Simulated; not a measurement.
# Trial structures of Zn3BiO: starts and ends

All numbers below come from an electronic-structure code, DFT PBE, scalar-relativistic, plane waves, PAW. Settings: cutoff 420 eV, Γ-centred meshes spaced at most about 0.3 Å⁻¹, and about 0.25 Å⁻¹ or finer for metals (2π included), Gaussian smearing. No spin polarisation in the final relaxations.

Each guess was relaxed in cell and atoms at zero pressure, within the symmetry of its start. All energies are static (0 K, no zero-point motion). Coordination counts Bi or Zn atoms around O (for each partner element, those within 1.25 times its shortest distance or 1.15 times the sum of covalent radii, where it is the nearest in units of that sum or under 1.3; a plus sign parts groups by distance over the sum of covalent radii; the shortest distance is added where it exceeds 1.18 times the sum of covalent radii).

| guess | made from | start group | V start (Å³/atom) | end group | V end (Å³/atom) | coordination at the end | gap on mesh (eV) | E over the lowest end (meV/atom) |
| --- | --- | --- | --- | --- | --- | --- | --- | --- |
| 1 | KAgF3 type | Cmmm | 14.8 | ? | ? | ? | ? | ? |
| 2 | random cell | P4/mmm | 16.7 | P4/mmm | 27.3 | O 2 | 0 | 418 |
| 3 | Mn3AgN type | Pm-3m | 15.7 | Pm-3m (antiperovskite) | 17.3 | O 6 | 0 | 0 |
| 4 | KWO3 type | Pm-3m | 13.6 | Pm-3m (antiperovskite) | 31.4 | O 12 from 3.8 Å | 0 | 1020 |
| 5 | random cell | P-62m | 19.4 | P-62m | 21.3 | O 5 | 0 | 73 |
| 6 | random cell | Cmmm | 16.0 | Cmmm | 23.9 | O 2+2 | 0 | 277 |

Guess 1 as it starts:

```
Zn Bi O
1.0
     3.00826   -3.04911    0.00000
     3.00826    3.04911    0.00000
     0.00000    0.00000    4.03630
Zn Bi O
3 1 1
Direct
  0.50000 0.00000 0.00000
  0.00000 0.50000 0.00000
  0.50000 0.50000 0.50000
  0.50000 0.50000 0.00000
  0.00000 0.00000 0.50000
```

**Question.** Fill in the missing row: what does this guess relax into, and where does it rank?

**Answer.** It ends in space group Cmmm (No. 65), with a = 4.405 Å, b = 10.809 Å, c = 5.608 Å, 26.7 Å³/atom and no gap. It lies 0.53 eV/atom over the lowest end, above guess 2 and below guess 4. Counting Bi or Zn atoms around O, this end has O 2 and the lowest (guess 3) has O 6.

```
Zn Bi O
1.0
     2.20258   -5.40449    0.00000
     2.20258    5.40449    0.00000
     0.00000    0.00000    5.60788
Zn Bi O
3 1 1
Direct
  0.50000 0.00000 0.00000
  0.00000 0.50000 0.00000
  0.50000 0.50000 0.50000
  0.50000 0.50000 0.00000
  0.00000 0.00000 0.50000
```

Formation energies are uncorrected and refer to the elements' standard structures at the same level (O₂ as a molecule).

**Question.** Is the lowest end bound against the elements?

**Answer.** Yes: its formation energy is −0.13 eV/atom. Whether it is stable depends on the other phases of the system, which aren't compared here.

These runs have no spin–orbit coupling, which can matter for Bi. A magnetic state wasn't ruled out in cells without spin, among them P-62m, Pm-3m at 31.4 Å³/atom. Cells relaxed within their symmetry can be saddle points. A lower structure may well exist outside this small set. Some types were kept out of the candidates beforehand, so the set may lack a known form.

Cost: 6 of the runs behind this (PBE cell relaxation; inputs of 5 atoms) took 75 s to 12 min of wall time each (median 5.4 min), on one thread of Intel Xeon at 2.5 GHz (Skylake/Cascade Lake). Launch command: `dft run input.yaml --threads 1 --pin off --max-ram 2560MiB --backend cpu --events-out ev --progress --plain --runs-dir out`. The hosts were shared with other jobs. The program was a development build.
